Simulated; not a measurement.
# SmNb: from a coarse screen to converged energies

All numbers below come from DFT PBE, scalar-relativistic, plane waves, PAW, and for the lanthanide a 4f-in-core norm-conserving potential. The screen uses 690 eV, coarse Γ-centred meshes (up to 0.6 Å⁻¹ on the start cell), Gaussian smearing of 0.2 eV, tolerances of 0.08 eV/Å and 0.8 GPa and 16 steps at most, with the symmetry of each start kept. No spin polarisation. Energies are free energies per atom, good to about 0.1 eV/atom between metallic cells, end volumes are rough, and groups of ends are read at 0.1 Å.

The best distinct ends for SmNb, in the order of the screen (coordination counts all near atoms (those within 1.25 times the shortest distance at each site; a plus sign parts nearer from farther groups; a slash parts the counts of unlike sites)):

```json
{"cell": "1", "form": "P4/nmm", "sites": "Sm 2c; Nb 2c", "coordination": "Sm 13, Nb 4+5", "k mesh": "5×5×3", "V (Å³/atom)": "25.4", "ΔF (meV/atom)": "0"}
{"cell": "2", "form": "P-3m1", "sites": "Sm 2d; Nb 2d", "coordination": "Sm 9+3, Nb 3+3", "k mesh": "6×6×3", "V (Å³/atom)": "25.5", "ΔF (meV/atom)": "193"}
{"cell": "3", "form": "P6_3/mmc", "sites": "Sm 2a, 2c; Nb 4f", "coordination": "Sm 2+6/6+6, Nb 1+1", "k mesh": "4×4×2", "V (Å³/atom)": "26.1", "ΔF (meV/atom)": "232"}
```

Each was then relaxed again at the same cutoff on a converged mesh (about 0.25 Å⁻¹ or finer for metals, 0.3 Å⁻¹ for insulators) with narrower smearing and tight tolerances.

Task: Does the order hold, and how far do the energies move?

Result: The order holds; relative to cell 1, the largest shift is 17 meV/atom, for cell 3.

```csv
cell,k mesh,smearing (eV),V (Å³/atom),ΔE (meV/atom),shift from the screen (meV/atom),gap on mesh (eV)
1,10×10×6,0.10,25.5,0,0,0.00
2,12×12×4,0.10,25.4,198,5,0.00
3,6×6×4,0.10,26.0,215,-17,0.00
```

Energies count from cell 1; meshes are those of each computed cell. The screen's values are free energies at wide smearing, which favour metallic cells; the refined ones are extrapolated to zero smearing.

Even the lowest cell shown lies +0.19 eV/atom against the elements' standard structures at this level. For metals, differences of a few meV/atom aren't resolved. Trial moments fell under 0.15 μB along the way in P4/nmm, P-3m1 and P6_3/mmc; another start might hold them. Some structure types and database cells were kept out of the candidates from the start, so a known form may be missing.

The lanthanide is trivalent by construction, without f bands, f moments or other valences. The reference runs of the other elements, and any phases without the lanthanide, used 420 eV, which shifts energies against them by under 10 meV/atom. The lanthanide's reference is the lowest of its hcp, dhcp and fcc cells.

Wall-clock times with 4 to 8 atoms in the input, where recorded: PBE single point (3 runs), 21 to 80 s each; PBE cell relaxation (6 runs), 51 s to 3.6 min each. They ran on one thread of Arm Neoverse V2. Launch command: `dft run input.yaml --threads 1 --pin off --max-ram 2816MiB --backend cpu --events-out ev --progress --plain --runs-dir out`. This isn't a like-for-like benchmark. The hosts were shared with other jobs. The program was a development build.
